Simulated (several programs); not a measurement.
Many methods on one cell: In₂SbAs (ordering on zincblende)

An ordered 8-atom cell of In₂SbAs on the zincblende lattice (I-42d), relaxed with r2SCAN in the unnamed code, was computed with several methods. Space group I-42d (No. 122), tetragonal; conventional cell a = 6.338 Å, c = 12.630 Å, 31.71 Å³ an atom. Around As lie 4 In at 2.66 Å; around In lie 2 As at 2.66 Å and 2 Sb at 2.83 Å; around Sb lie 4 In at 2.83 Å. (Calculated; spin-unpolarised; the phase may be known or hypothetical.)

```
As In Sb
1.0
    -3.16904    3.16904    6.31523
     3.16904   -3.16904    6.31523
     3.16904    3.16904   -6.31523
As In Sb
2 4 2
Direct
  0.00000 0.00000 0.00000
  0.25000 0.75000 0.50000
  0.62500 0.64760 0.52260
  0.89760 0.37500 0.02260
  0.12500 0.10240 0.47740
  0.35240 0.87500 0.97740
  0.50000 0.50000 0.00000
  0.75000 0.25000 0.50000
```

Gaps and times are for a single point on this cell; volume and bulk modulus come from each method's own relaxation or energy curve at fixed shape, which is too stiff where a cell has free coordinates or axes. Times are rough, from shared hosts (Arm Neoverse V2), and each method has its own mesh and cell size. A double dagger marks a value from a curve with shape and coordinates held. PM6 (MOPAC), PM7 (MOPAC), GFN2-xTB (tblite) treat a cluster of cells at its zone centre, which samples few k points: where these miss a band edge, the gap comes out too large for that reason alone. Gaps from k meshes are read at a limited set of points (mesh, symmetry points, PBE's band edges), so each method's own least gap may be somewhat smaller. xTB and the PM methods were fitted mostly to molecules, and can miss a solid's gap by electronvolts. Minimal bases can be far off for gaps. Times of the plane-wave rungs are withheld (a dash), since they come from other jobs, hosts and meshes; the meshes of hybrids and Hartree-Fock don't converge their gaps to the digits shown. d marks a direct gap, i an indirect one (no mark: not told apart), a dash a value that wasn't computed or didn't pass its checks.

```tsv
method	kind	gap (eV)	own volume (Å³/atom)	bulk modulus (GPa)	atoms computed	processor time
PM6 (MOPAC)	semi-empirical	5.25	–	–	cluster	–
PM7 (MOPAC)	semi-empirical	5.46	–	–	cluster	–
light PBE (260 eV, its own mesh)	light plane-wave	0.02 i	–	–	8	9 s
GFN2-xTB (tblite)	tight binding	0	–	–	cluster	–
PBE/SZV (CP2K)	small basis	0.03 i	33.94‡	44‡	8	–
PBE	semilocal	0.02 i	32.90	42‡	8	–
PBE/DZVP (CP2K)	small basis	0.02 i	33.23‡	42‡	8	–
r2SCAN	semilocal	0.01	31.71	50‡	8	–
PBE+SOC	semilocal	0.03 d	–	–	8	–
HSE06	hybrid	0.23 d	–	–	8	–
```

Against HSE06 (0.23 eV) the nearest gap at the points sampled is that of PBE+SOC (-0.20 eV) and the farthest that of PM7 (MOPAC) (+5.23 eV). HSE06 is only a yardstick of convenience, and nearness to it can be luck.

Volumes against r2SCAN's: PBE +3.7 %.

Runs without a result: GFN1-xTB (tblite) (single point).

With r2SCAN the bands overlap or touch, or nearly. Semilocal functionals can close a real gap, so this doesn't show a metal; small gaps of other methods may in turn close between the points read or with spin-orbit coupling, and the solid may be a semimetal.

Only the rows marked +SOC include spin-orbit coupling.
